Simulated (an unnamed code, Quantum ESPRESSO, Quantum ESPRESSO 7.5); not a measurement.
## Band line-up of the GaSb/InAs(110) superlattice, 5 + 5 layers, a = 6.081 Å

Wanted: the band alignment of the GaSb/InAs(110) superlattice, 5 + 5 layers, a = 6.081 Å.

Program: Quantum ESPRESSO 7.5. Level of theory: plane-wave DFT, LDA, GBRV ultrasoft pseudopotentials (cross-check by the unnamed code with PAW datasets). Results are calculated unless marked as measured.

**1. The structure**

The cell holds 20 atoms: 5 Ga, 5 Sb, 5 In and 5 As. Its edges and angles: a = 6.081 Å, b = 4.300 Å, c = 21.500 Å, α = 90.0°, β = 90.0°, γ = 90.0°. Regions: GaSb, 10 atoms (5 Ga and 5 Sb); InAs, 10 atoms (5 In and 5 As). The structure's axis is c.

**2. The superlattice in the unnamed code, atoms held**

The atoms stay on the ideal cubic sites, so that each half of the superlattice is the very crystal whose bulk edges are computed below.

File input.yaml:

```yaml
crystal:
  lattice:
    - [6.081, 0.0, 0.0]
    - [0.0, 4.2999163364, 0.0]
    - [0.0, 0.0, 21.499581682]
  atoms:
    - { symbol: Ga, position: [0.0, 0.0, 0.0] }
    - { symbol: Sb, position: [0.25, 0.5, 0.0] }
    - { symbol: Ga, position: [0.5, 0.5, 0.1] }
    - { symbol: Sb, position: [0.75, 0.0, 0.1] }
    - { symbol: Ga, position: [0.0, 0.0, 0.2] }
    - { symbol: Sb, position: [0.25, 0.5, 0.2] }
    - { symbol: Ga, position: [0.5, 0.5, 0.3] }
    - { symbol: Sb, position: [0.75, 0.0, 0.3] }
    - { symbol: Ga, position: [0.0, 0.0, 0.4] }
    - { symbol: Sb, position: [0.25, 0.5, 0.4] }
    - { symbol: In, position: [0.5, 0.5, 0.5] }
    - { symbol: As, position: [0.75, 0.0, 0.5] }
    - { symbol: In, position: [0.0, 0.0, 0.6] }
    - { symbol: As, position: [0.25, 0.5, 0.6] }
    - { symbol: In, position: [0.5, 0.5, 0.7] }
    - { symbol: As, position: [0.75, 0.0, 0.7] }
    - { symbol: In, position: [0.0, 0.0, 0.8] }
    - { symbol: As, position: [0.25, 0.5, 0.8] }
    - { symbol: In, position: [0.5, 0.5, 0.9] }
    - { symbol: As, position: [0.75, 0.0, 0.9] }
kpoints:
  mp_grid: { grid: [6, 8, 1] }
hamiltonian:
  xc: lda
scf:
  occupations: { method: fermi_dirac, width: 0.02 }
  convergence: { dr2_threshold: 1.0e-08 }
output:
  eigenvalues: true
  write_potential: true
  write_density: true
  volumetric_format: npy
checkpoint:
  write: relax.run
  compress: false
  write_wavefunctions: false
```

Launch:

```
dft run input.yaml --threads 4 --pin off --max-ram 16384MiB --backend cpu --events-out ev --progress --plain --runs-dir out
```

Numbers of over 12 decimals in the logs are rounded to 6 here.

The program printed:

```text
Engine: dft, aarch64-unknown-linux-gnu
Pseudopotentials: kind: paw
Pseudopotential: Ga, paw, valence charge 13, recommended cutoff 420 eV (normal), Ga.paw
Pseudopotential: Sb, paw, valence charge 15, recommended cutoff 420 eV (normal), Sb.paw
Pseudopotential: In, paw, valence charge 13, recommended cutoff 420 eV (normal), In.paw
Pseudopotential: As, paw, valence charge 15, recommended cutoff 420 eV (normal), As.paw
Functional definition: SPW92
  exchange = slater_x
  correlation = pw_c
Crystal: 20 atoms, lattice volume = 562.167 Å³
Basis set: ecut = 420 eV, 10977 PW (Γ)
Bands: 168, of which v1, the nominal top of the filled ones, is band 140 counted from 1 (139 counted from 0)
Symmetry: 4 space group operations
Space group: Pmm2 (ITA 25), of the structure as read, at distance tolerance 8.3e-5 Å
k-points: 20 of 48 (time reversal used)
Non-local potential: Ga, projectors of the file, l = 0: 2, l = 1: 2, l = 2: 3, l = 3: 1
Non-local potential: Sb, projectors of the file, l = 0: 2, l = 1: 2, l = 2: 2, l = 3: 2
Non-local potential: In, projectors of the file, l = 0: 2, l = 1: 2, l = 2: 2, l = 3: 2
Non-local potential: As, projectors of the file, l = 0: 2, l = 1: 2, l = 2: 3, l = 3: 1
PAW form: soft (Blöchl's): semilocal exchange-correlation on the pseudo side does not see the compensation charge
PAW frozen core: Ga, regenerated for the run's functional, and the local potential with it (the file was generated under x = pbe(κ = 0.804, μ = 0.219515), c = pbe(β = 0.066725))
PAW frozen core: Sb, regenerated for the run's functional, and the local potential with it (the file was generated under x = pbe(κ = 0.804, μ = 0.219515), c = pbe(β = 0.066725))
PAW frozen core: In, regenerated for the run's functional, and the local potential with it (the file was generated under x = pbe(κ = 0.804, μ = 0.219515), c = pbe(β = 0.066725))
PAW frozen core: As, regenerated for the run's functional, and the local potential with it (the file was generated under x = pbe(κ = 0.804, μ = 0.219515), c = pbe(β = 0.066725))
PAW one-centre angular grid: Ga, 590 points (default); XC on 64 Gauss nodes
PAW one-centre angular grid: Sb, 590 points (default); XC on 64 Gauss nodes
PAW one-centre angular grid: In, 590 points (default); XC on 64 Gauss nodes
PAW one-centre angular grid: As, 590 points (default); XC on 64 Gauss nodes
Initial density: superposition of atomic densities (neutral atoms: chi_scale 0, normalization atom), corrected by the library's trained network
Initial wavefunctions: pseudopotential atomic-orbital guess
Functional: x = slater, c = lda
SCF iter   1: F=—  HF=-101371.046484 eV  |F-HF|=—  |Δ(HF+E_count)|=         —  Δρ=6.60e-3  dr2=1.59e-1  ethr=1.77e-3  ⟨swp⟩=6.0  Hψ=13670  notcnv=0  defer=19
preconditioner: auto → LDOS  [insulator: Δε(μ)=0.316 eV  Ē_g=13.680 eV  σ=0.020 eV  W_gap=0.56  n_scr=134 (ndim 8)  ℏωp=21.0 eV  f_vac=0.098  D(μ)=1.38/eV (n_scr^D=4)  ε∞_Penn≈3.4  β→1.0]
SCF iter   2: F=—  HF=-101371.030332 eV  |F-HF|=—  |Δ(HF+E_count)|=   1.62e-2  Δρ=3.53e-3  dr2=7.25e-2  ethr=5.68e-5  ⟨swp⟩=3.0  Hψ=6931  notcnv=0  defer=434
SCF iter   3: F=—  HF=-101370.994314 eV  |F-HF|=—  |Δ(HF+E_count)|=   3.60e-2  Δρ=5.90e-4  dr2=2.12e-3  ethr=2.59e-5  ⟨swp⟩=3.0  Hψ=5964  notcnv=0  defer=434
SCF iter   4: F=—  HF=-101370.993302 eV  |F-HF|=—  |Δ(HF+E_count)|=   1.01e-3  Δρ=1.75e-4  dr2=4.70e-4  ethr=7.57e-7  ⟨swp⟩=2.0  Hψ=5727  notcnv=0  defer=434
SCF iter   5: F=—  HF=-101370.993167 eV  |F-HF|=—  |Δ(HF+E_count)|=   1.35e-4  Δρ=2.78e-5  dr2=2.05e-5  ethr=1.68e-7  ⟨swp⟩=2.0  Hψ=4727  notcnv=0  defer=434
SCF iter   6: F=—  HF=-101370.993167 eV  |F-HF|=—  |Δ(HF+E_count)|=   7.64e-7  Δρ=1.11e-5  dr2=1.61e-6  ethr=7.31e-9  ⟨swp⟩=2.0  Hψ=6006  notcnv=0  defer=434
SCF iter   7: F=—  HF=-101370.993167 eV  |F-HF|=—  |Δ(HF+E_count)|=   2.62e-7  Δρ=3.79e-6  dr2=1.73e-7  ethr=5.76e-10  ⟨swp⟩=2.0  Hψ=5175  notcnv=0  defer=434
SCF iter   8: F=—  HF=-101370.993167 eV  |F-HF|=—  |Δ(HF+E_count)|=   1.53e-8  Δρ=1.66e-6  dr2=1.90e-8  ethr=6.17e-11  ⟨swp⟩=2.0  Hψ=5139  notcnv=0  defer=434
SCF iter   9: F=-101370.993167 eV  HF=-101370.993167 eV  |F-HF|=6.40e-10  |Δ(HF+E_count)|=   2.12e-9  Δρ=4.13e-7  dr2=1.23e-9  ethr=3.57e-12  ⟨swp⟩=9.4  Hψ=15355  notcnv=0
SCF 1 converged in 9 iterations: F = -101370.993167 eV  dr2 = 1.23e-9
  greatest PAW one-centre occupation: 0.999 electrons in one spin orbital (limit 2), on the As atom at site 19 (counted from 0), in its partial waves of l = 2
SCF converged after 9 iterations
Free energy (F): -101370.993167 eV
Harris-Foulkes:  -101370.993167 eV  (|F-HF|=6.40e-10)
Internal energy: -101370.991574 eV  (E = F + TS)
E sigma→0 (E₀):  -101370.992371 eV
Entropy (-TS):   -0.001593 eV (-0.080 meV/atom)
Fermi energy:    7.496731 eV
--- Per-component energies (eV) ---
  E_band       = -2963.724607
  E_kinetic    = 3365.329478
  E_local      = -36033.276787  (includes V_loc(G=0)·N_el)
  E_nonlocal   = 2491.140227
  E_hartree    = 16917.083719
  E_xc         = -2495.188149
  E_vxc        = -1682.375065  (∫ρ·V_xc dr)
  E_paw        = -60548.380414  (= ΣΔE_a)
  E_vpaw       = -4938.711561  (= ΣTr[D̂ρ^β])
  E_aug_tail   = -0.000469  (compensation charges beyond the density's cutoff)
  E_ewald      = -25090.934528
  E_core_change = 23.235349  (= ΣΔE_core)
  E_smearing   = -0.001593  (= −TS)
  E_closure    = 0.000000  (closes the sum)
  Σ components = -101370.993167   (vs F -101370.993167, Δ=0.00e0)
--- Band table (eV; the first three rows and the last of 20) ---
  k-point 0: bands = [... 136 lower, 7.2696, 7.3014, 7.4634, 7.4779, 7.4985, 8.6059, 8.7578, 8.8683, ... 24 higher]
  k-point 1: bands = [... 136 lower, 6.6506, 6.6512, 7.0992, 7.4177, 8.3941, 8.8493, 9.3719, 9.4342, ... 24 higher]
  k-point 2: bands = [... 136 lower, 6.1188, 6.1204, 6.2394, 7.2058, 8.8531, 8.9676, 9.0849, 9.1808, ... 24 higher]
  k-point 19: bands = [... 136 lower, 6.3733, 6.3744, 6.4143, 6.4311, 7.8350, 8.1404, 9.3074, 9.4853, ... 24 higher]
```

Wall time 84 s (4 threads of Arm Neoverse V1, shared host); peak memory 2.8 GiB.

Numbers from this step:

| Quantity | Value |
| --- | --- |
| free energy | -101370.9932 eV |
| energy at zero smearing | -101370.9924 eV |
| smearing term TS | 0.001593 eV |
| Fermi energy | 7.497 eV |
| gap by band count | 0.02066 eV |
| symmetry operations | 4 |

**3. Self-consistent run of bulk GaSb**

Each bulk is run alone at the common lattice constant, to place its band edges against its own mean potential.

Level of this step: plane-wave DFT, LDA, GBRV ultrasoft pseudopotentials (Quantum ESPRESSO 7.5).

System of this step: GaSb, zinc blende at a = 6.081 Å. It takes space group F-43m (No. 216, cubic). Conventional cell: a = 6.081 Å, b = 6.081 Å, c = 6.081 Å, α = 90.00°, β = 90.00°, γ = 90.00°. Nearest to Ga lie 4 Sb at 2.63 Å. Nearest to Sb lie 4 Ga at 2.63 Å. Farther neighbours are not listed.

File a.in:

```
&control
  prefix = 'a'
  outdir = './out'
  pseudo_dir = './pseudo'
  calculation = 'scf'
  tprnfor = .true.
/
&system
  ibrav = 0
  nat = 4
  ntyp = 2
  ecutwfc = 40
  ecutrho = 200
  occupations = 'smearing'
  smearing = 'fd'
  degauss = 0.002
/
&electrons
  conv_thr = 1e-07
  mixing_beta = 0.5
  electron_maxstep = 120
/
ATOMIC_SPECIES
  Ga  69.7230  ga_lda_v1.4.uspp.F.UPF
  Sb  121.7600  sb_lda_v1.4.uspp.F.UPF
CELL_PARAMETERS angstrom
  6.08100000000000 0.00000000000000 0.00000000000000
  0.00000000000000 4.29991633639540 0.00000000000000
  0.00000000000000 0.00000000000000 4.29991633639540
ATOMIC_POSITIONS crystal
  Ga  0.000000000000 0.000000000000 0.000000000000
  Sb  0.250000000000 0.500000000000 0.000000000000
  Ga  0.500000000000 0.500000000000 0.500000000000
  Sb  0.750000000000 0.000000000000 0.500000000000
K_POINTS automatic
  6 8 8 0 0 0
```

Launch:

```
OMP_NUM_THREADS=1 mpirun -n 4 pw.x -nk 4 -in a.in > a.out
```

The program printed:

```text
Program PWSCF v.7.5 starts
[citation notice left out]

     Parallel version (MPI & OpenMP), running on       4 processor cores
     Number of MPI processes:                 4
     Threads/MPI process:                     1

     MPI processes distributed on     1 nodes
[...]
Current dimensions of program PWSCF are:
     Max number of different atomic species (ntypx) = 10
     Max number of k-points (npk) =  40000
     Max angular momentum in pseudopotentials (lmaxx) =  4
     Found identity + ( -0.5000 -0.5000 -0.5000) symmetry
     This is a supercell, fractional translations are disabled
     Message from routine setup:
     using ibrav=0 with symmetry is DISCOURAGED, use correct ibrav instead

     K-points division:     npool     =       4
     Subspace diagonalization in iterative solution of the eigenvalue problem:
     a serial algorithm will be used

     G-vector sticks info
     --------------------
     sticks:   dense  smooth     PW     G-vecs:    dense   smooth      PW
     Sum        1483    1195    349                36251    25915    4209

     Using Slab Decomposition

     bravais-lattice index     =            0
     lattice parameter (alat)  =      11.4914  a.u.
     unit-cell volume          =     758.7376 (a.u.)^3
     number of atoms/cell      =            4
     number of atomic types    =            2
     number of electrons       =        68.00
     number of Kohn-Sham states=           41
     kinetic-energy cutoff     =      40.0000  Ry
     charge density cutoff     =     200.0000  Ry
     scf convergence threshold =      1.0E-07
     mixing beta               =       0.5000
     number of iterations used =            8  plain     mixing
     Exchange-correlation=  SLA  PZ   NOGX NOGC
                           (   1   1   0   0   0   0   0)

     celldm(1)=  11.491425  celldm(2)=   0.000000  celldm(3)=   0.000000
     celldm(4)=   0.000000  celldm(5)=   0.000000  celldm(6)=   0.000000

     crystal axes: (cart. coord. in units of alat)
               a(1) = (   1.000000   0.000000   0.000000 )
               a(2) = (   0.000000   0.707107   0.000000 )
               a(3) = (   0.000000   0.000000   0.707107 )

     reciprocal axes: (cart. coord. in units 2 pi/alat)
               b(1) = (  1.000000  0.000000  0.000000 )
               b(2) = (  0.000000  1.414214  0.000000 )
               b(3) = (  0.000000  0.000000  1.414214 )

     PseudoPot. # 1 for Ga read from file:
     ./pseudo/ga_lda_v1.4.uspp.F.UPF
     Pseudo is Ultrasoft + core correction, Zval = 19.0
     Generated by new atomic code, or converted to UPF format
     Using radial grid of  871 points,  6 beta functions with:
                l(1) =   0
                l(2) =   0
                l(3) =   1
                l(4) =   1
                l(5) =   2
                l(6) =   2
     Q(r) pseudized with  8 coefficients,  rinner =    1.250   1.250   1.250
                                                       1.250   1.250

     PseudoPot. # 2 for Sb read from file:
     ./pseudo/sb_lda_v1.4.uspp.F.UPF
     Pseudo is Ultrasoft + core correction, Zval = 15.0
     Generated by new atomic code, or converted to UPF format
     Using radial grid of  891 points,  6 beta functions with:
                l(1) =   0
                l(2) =   0
                l(3) =   1
                l(4) =   1
                l(5) =   2
                l(6) =   2
     Q(r) pseudized with  8 coefficients,  rinner =    1.350   1.350   1.350
                                                       1.350   1.350

     atomic species   valence    mass     pseudopotential
     Ga               19.00    69.72300     Ga( 1.00)
     Sb               15.00   121.76000     Sb( 1.00)

      8 Sym. Ops. (no inversion) found

   Cartesian axes

     site n.     atom                  positions (alat units)
         1        Ga     tau(   1) = (   0.0000000   0.0000000   0.0000000  )
         2        Sb     tau(   2) = (   0.2500000   0.3535534   0.0000000  )
         3        Ga     tau(   3) = (   0.5000000   0.3535534   0.3535534  )
         4        Sb     tau(   4) = (   0.7500000   0.0000000   0.3535534  )

     number of k points=    60  Fermi-Dirac smearing, width (Ry)=  0.0020
                       cart. coord. in units 2pi/alat
        k(    1) = (   0.0000000   0.0000000   0.0000000), wk =   0.0052083
        k(    2) = (   0.0000000   0.0000000   0.1767767), wk =   0.0208333
        k(    3) = (   0.0000000   0.0000000   0.3535534), wk =   0.0208333
        k(    4) = (   0.0000000   0.0000000   0.5303301), wk =   0.0208333
        k(    5) = (   0.0000000   0.0000000  -0.7071068), wk =   0.0104167
        k(    6) = (   0.0000000   0.1767767   0.1767767), wk =   0.0208333
        k(    7) = (   0.0000000   0.1767767   0.3535534), wk =   0.0416667
        k(    8) = (   0.0000000   0.1767767   0.5303301), wk =   0.0416667
        k(    9) = (   0.0000000   0.1767767  -0.7071068), wk =   0.0208333
        k(   10) = (   0.0000000   0.3535534   0.3535534), wk =   0.0208333
[...]
k(   60) = (  -0.5000000  -0.7071068  -0.7071068), wk =   0.0052083

     Dense  grid:    36251 G-vectors     FFT dimensions: (  54,  40,  40)

     Smooth grid:    25915 G-vectors     FFT dimensions: (  48,  36,  36)

     Check: negative core charge=   -0.000001

     Initial potential from superposition of free atoms

     starting charge      64.0000, renormalised to      68.0000
     Starting wfcs are   42 randomized atomic wfcs

     Self-consistent Calculation

     iteration #  1     ecut=    40.00 Ry     beta= 0.50
     Davidson diagonalization with overlap
     ethr =  1.00E-02,  avg # of iterations =  4.8

     total energy              =   -1160.91237721 Ry
     estimated scf accuracy    <      64.10286682 Ry

     iteration #  2     ecut=    40.00 Ry     beta= 0.50
[...]
total energy              =   -1198.16943561 Ry
     estimated scf accuracy    <      34.55379395 Ry

     iteration #  3     ecut=    40.00 Ry     beta= 0.50
[...]
total energy              =   -1199.41780794 Ry
     estimated scf accuracy    <       5.22334485 Ry

     iteration #  4     ecut=    40.00 Ry     beta= 0.50
[...]
total energy              =   -1198.84931748 Ry
     estimated scf accuracy    <       1.46170288 Ry

     iteration #  5     ecut=    40.00 Ry     beta= 0.50
[...]
total energy              =   -1199.14519572 Ry
     estimated scf accuracy    <       0.02071093 Ry

     iteration #  6     ecut=    40.00 Ry     beta= 0.50
[...]
total energy              =   -1199.10150331 Ry
     estimated scf accuracy    <       0.09448015 Ry

     iteration #  7     ecut=    40.00 Ry     beta= 0.50
[...]
total energy              =   -1199.11793085 Ry
     estimated scf accuracy    <       0.00080570 Ry

     iteration #  8     ecut=    40.00 Ry     beta= 0.50
[...]
total energy              =   -1199.11835177 Ry
     estimated scf accuracy    <       0.00017702 Ry

     iteration #  9     ecut=    40.00 Ry     beta= 0.50
[...]
total energy              =   -1199.11832178 Ry
     estimated scf accuracy    <       0.00007298 Ry

     iteration # 10     ecut=    40.00 Ry     beta= 0.50
[...]
total energy              =   -1199.11833487 Ry
     estimated scf accuracy    <       0.00000132 Ry

     iteration # 11     ecut=    40.00 Ry     beta= 0.50
[...]
total energy              =   -1199.11833599 Ry
     estimated scf accuracy    <       0.00000017 Ry

     iteration # 12     ecut=    40.00 Ry     beta= 0.50
[...]
End of self-consistent calculation

          k = 0.0000 0.0000 0.0000 (  3243 PWs)   bands (ev):

   -86.0420 -86.0417 -86.0416 -86.0416 -86.0412 -86.0412 -20.5235 -20.5207
   -20.5207 -20.5199 -20.5142 -20.5142 -20.5011 -20.4993 -20.4981 -20.4946
    -6.9426  -6.8927  -6.8927  -6.8924  -6.8646  -6.8646  -6.8534  -6.8395
    -6.8390  -6.8362  -3.4900  -0.9868   1.2484   5.5484   5.5484   8.1299
     8.1776   8.1783   8.1783   9.0041   9.3234  10.9574  10.9576  10.9576
    13.8323

          k = 0.0000 0.0000 0.1768 (  3253 PWs)   bands (ev):

   -86.0419 -86.0418 -86.0415 -86.0415 -86.0414 -86.0412 -20.5227 -20.5208
   -20.5205 -20.5195 -20.5147 -20.5144 -20.5008 -20.4991 -20.4981 -20.4949
    -6.9410  -6.8962  -6.8916  -6.8904  -6.8669  -6.8657  -6.8515  -6.8395
    -6.8394  -6.8369  -3.3806  -0.9806   1.2882   5.0637   5.6488   6.5573
     7.7342   8.1080   9.2328   9.2624  10.1087  11.0692  11.0770  11.5748
    14.4571

          k = 0.0000 0.0000 0.3536 (  3232 PWs)   bands (ev):

   -86.0418 -86.0417 -86.0414 -86.0414 -86.0413 -86.0412 -20.5211 -20.5207
   -20.5198 -20.5184 -20.5159 -20.5151 -20.5000 -20.4987 -20.4981 -20.4957
    -6.9367  -6.9050  -6.8884  -6.8858  -6.8710  -6.8686  -6.8476  -6.8404
    -6.8395  -6.8386  -3.0610  -1.0528   1.4332   4.4717   4.9895   5.9394
     6.7572   7.8739   9.5042   9.7659  11.4097  11.4643  12.0285  12.7293
    14.8000

          k = 0.0000 0.0000 0.5303 (  3228 PWs)   bands (ev):

   -86.0418 -86.0416 -86.0414 -86.0413 -86.0413 -86.0412 -20.5203 -20.5194
   -20.5187 -20.5176 -20.5173 -20.5162 -20.4991 -20.4983 -20.4980 -20.4966
    -6.9312  -6.9154  -6.8837  -6.8810  -6.8747  -6.8730  -6.8437  -6.8413
    -6.8403  -6.8398  -2.5617  -1.3842   1.8135   3.6295   4.4164   5.7279
     6.3865   7.4595   9.8584  10.0837  11.9895  12.1112  12.9863  13.4551
    13.8492

          k = 0.0000 0.0000-0.7071 (  3248 PWs)   bands (ev):

   -86.0419 -86.0418 -86.0414 -86.0414 -86.0413 -86.0413 -20.5195 -20.5195
   -20.5175 -20.5175 -20.5174 -20.5174 -20.4984 -20.4984 -20.4975 -20.4975
    -6.9244  -6.9244  -6.8784  -6.8784  -6.8776  -6.8776  -6.8413  -6.8413
    -6.8411  -6.8410  -1.9537  -1.9537   2.5513   2.5513   4.8926   4.8926
     6.9262   6.9262  10.1322  10.1322  12.8091  12.8091  12.8690  12.8694
    13.2139

          k = 0.0000 0.1768 0.1768 (  3243 PWs)   bands (ev):

   -86.0418 -86.0418 -86.0415 -86.0414 -86.0414 -86.0411 -20.5221 -20.5213
   -20.5198 -20.5190 -20.5156 -20.5142 -20.5006 -20.4991 -20.4980 -20.4952
    -6.9396  -6.9012  -6.8887  -6.8884  -6.8684  -6.8665  -6.8500  -6.8406
    -6.8389  -6.8376  -3.2716  -0.9640   1.3145   5.1007   5.2262   6.0551
     7.4809   7.4815   9.8419  10.0516  10.3032  10.6112  11.9308  11.9310
    15.2320

[...]
the Fermi energy is     8.2044 ev

!    total energy              =   -1199.11833603 Ry
     estimated scf accuracy    <          4.9E-10 Ry
     smearing contrib. (-TS)   =      -0.00002615 Ry
     internal energy E=F+TS    =   -1199.11830989 Ry

     The total energy is F=E-TS. E is the sum of the following terms:
     one-electron contribution =    -991.36434748 Ry
     hartree contribution      =     521.69192902 Ry
     xc contribution           =    -182.28436920 Ry
     ewald contribution        =    -547.16152222 Ry

     convergence has been achieved in  12 iterations

     Forces acting on atoms (cartesian axes, Ry/au):

     atom    1 type  1   force =     0.00000000    0.00000000    0.00000000
     atom    2 type  2   force =    -0.00000761    0.00000000    0.00000000
     atom    3 type  1   force =     0.00000000    0.00000000    0.00000000
     atom    4 type  2   force =     0.00000761    0.00000000    0.00000000

     Total force =     0.000011     Total SCF correction =     0.000021
     SCF correction compared to forces is large: reduce conv_thr to get better values

[...]
=------------------------------------------------------------------------------=
   JOB DONE.
=------------------------------------------------------------------------------=
```

Read from the output:

```
free energy             : -16314.8361 eV
energy at zero smearing : -16314.8359 eV
Fermi energy            : 8.204 eV
```

The run needed 12 iterations to bring the estimated error under 1e-07 Ry.

(Continued in part 2 of 7.)

[Logs are printed without paths, hosts, clocks, repeated set-up lines and the standing remarks that a program may print on its own settings, such as how far it seeks lower states.]

[Hosts, paths, dates, database ids (printed as entryN), source tags and the programs' standing remarks are cut or masked in the printed files.]

[Maps of the electrostatic potential energy from the unnamed code leave out the sawtooth potential of an applied field or a dipole correction, so their vacuum need not be flat; planar profiles and work functions include it.]
